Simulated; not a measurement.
Free-standing sheet of Ti2NF2 (a trial structure of the M2XT2 hcp type), relaxed with PBE+D3(BJ):

```xyz
5
Lattice="2.8820 0.0000 0.0000 -1.4410 2.4958 0.0000 0.0000 0.0000 34.0000" Properties=species:S:1:pos:R:3 pbc="T T F"
Ti    0.0000    1.6639   18.2417
Ti    1.4410    0.8319   15.7583
N     0.0000    0.0000   17.0000
F     0.0000    0.0000   19.5627
F     0.0000    0.0000   14.4373
```

Computed with DFT PBE+D3(BJ), scalar-relativistic, plane waves, PAW. Cutoff 420 eV; k points 15×15×1 on the computed 5-atom cell (Γ-centred); Gaussian smearing, width 0.10 eV; no spin polarisation. No periodic images along c.

```json
{
 "Band gap on the sampled k points": "none (metal)",
 "Work function": "5.01 eV"
}
```

Q: What does r2SCAN give at the same atoms (15×15×1 mesh, 500 eV)?

A: Band gap on the sampled k points none (metal); work function 5.15 eV.

Spin polarisation was left out, and a magnetic state may lie lower.

Wall times with 5 atoms in the input: r2SCAN single point, 18 s; PBE+D3(BJ) single point, 47 s. They ran on 2 threads (processor not recorded). Each time covers all that its run computed. The program was a development build.
